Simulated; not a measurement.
Theory: DFT PBE, scalar-relativistic, plane waves, PAW. All cells share a 420 eV cutoff and Γ-centred k meshes spaced about 0.3 Å⁻¹ or finer (0.25 for metals, 2π included). No spin polarisation.

These are static total energies at zero pressure.

Compare these two cells of Be₂Zn₃Te₃, each relaxed at this level.

A. Space group P3m1 (No. 156), trigonal, a = 4.081 Å, c = 12.759 Å. Be on its first site has 4 Te at 2.47–2.48 Å; Be on its second site is surrounded by 4 Te at 2.48 Å; around Zn on its first site lie 3 Zn at 2.48 Å, 1 Te at 2.70 Å and 3 Zn at 3.16 Å; Zn on its second site has 3 Zn at 2.71 Å, 3 Te at 2.77 Å and 3 Zn at 3.16 Å; Te on its first site is surrounded by 4 Be at 2.47–2.48 Å; 3 more sites not described.

B. Space group P-4m2 (No. 115), tetragonal, a = 4.079 Å, c = 12.112 Å. Around Be lie 4 Te at 2.46–2.47 Å; Zn on a site of symmetry 2mm has 2 Zn at 2.56 Å and 2 Te at 2.69 Å; around Zn on a site of symmetry -4m2 lie 4 Zn at 2.56 Å; Te on a site of symmetry 2mm is surrounded by 2 Be at 2.46 Å and 2 Zn at 2.69 Å; Te on a site of symmetry -4m2 is surrounded by 4 Be at 2.47 Å.

Question: Which form is favoured at zero pressure, and by what margin per atom?

Answer: A is lower, by 71 meV/atom. A has space group P3m1 (No. 156), 23.0 Å³/atom and no gap on its mesh; B has space group P-4m2 (No. 115), 25.2 Å³/atom and no gap. Counting Te atoms around Be and Zn (those within 1.25 times the shortest such distance or 1.15 times the sum of covalent radii; the shortest distance is added where it is long for a bond; a slash parts the counts of unlike sites), A has Be 4, Zn 1/3 and B has Be 4, Zn 2/8 from 4.4 Å. The denser one is the lower, and pressure would at first widen the difference. Both come from trial cells of a structure search.

These runs have no spin–orbit coupling, which can matter for Te. With atoms moved at random, A came back, yet its phonons dip to 24i cm⁻¹, so its stability is open. With atoms moved at random, B went lower on a coarse mesh, which no converged run confirmed.

Wall-clock times, where recorded: PBE cell relaxation (2 runs, 8 atoms), 2.8 to 3.2 min each on one thread; PBE phonon run, 23 min on 3 threads. They ran on Intel Xeon Gold 6455B (Sapphire Rapids). Launch command of the longest: `dft run input.yaml --threads 3 --pin off --max-ram 7680MiB --backend cpu --events-out ev --progress --plain --runs-dir out`. The times give a sense of scale, and aren't a controlled comparison. The hosts were shared, and the program was a development build.
